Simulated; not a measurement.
## Structures of V3PN: which is lowest?

Plane-wave DFT with scalar-relativistic PAW potentials, cutoff 420 eV, Γ-centred meshes chosen by cell and gap, Gaussian smearing with energies taken to zero width. Every cell was relaxed (cell and atoms) in a run of its own, within the symmetry of its start. Functional: PBE.

Relaxed structures (starts from databases or built by putting these elements on another compound's sites):
A. P-4m2, 5 atoms in the computed cell, a = 3.817 Å, c = 4.071 Å; sites (symmetry × multiplicity) V -4m2 × 1 + 2mm. × 2, P -4m2 × 1, N -4m2 × 1; start: built
B. Pm-3m, 5 atoms in the computed cell, a = 3.873 Å; sites (symmetry × multiplicity) V 4/mm.m × 3, P m-3m × 1, N m-3m × 1; start: built

Problem. Rank them by energy. Could pressure change the order?

Solution.
```csv
structure,group,E − E(lowest) (meV/atom),V (Å³/atom),gap on mesh (eV)
A,P-4m2,0.0,11.86,0.00
B,Pm-3m,30,11.62,0.00
```

A is lowest, 30 meV/atom under B. The two lowest differ in volume by under 3 %, too little for a first-order estimate of what pressure does to that pair (other pairs aren't weighed here); with rigid cells even 3 % in favour of the higher one would need about 14 GPa. Other structures may lie lower than all of these, and vibrations aren't counted.

Spin polarisation was left out, and a magnetic state may lie lower.

Run times: of two timed runs behind this (PBE cell relaxation; inputs of 5 atoms), the shorter took 22 s of wall time and the longer 1.8 min, on one thread of Arm Neoverse V1. Launch command: `dft run input.yaml --threads 1 --pin off --max-ram 2560MiB --backend cpu --events-out ev --progress --plain --runs-dir out`. The hosts were shared with other jobs. The program was a development build.
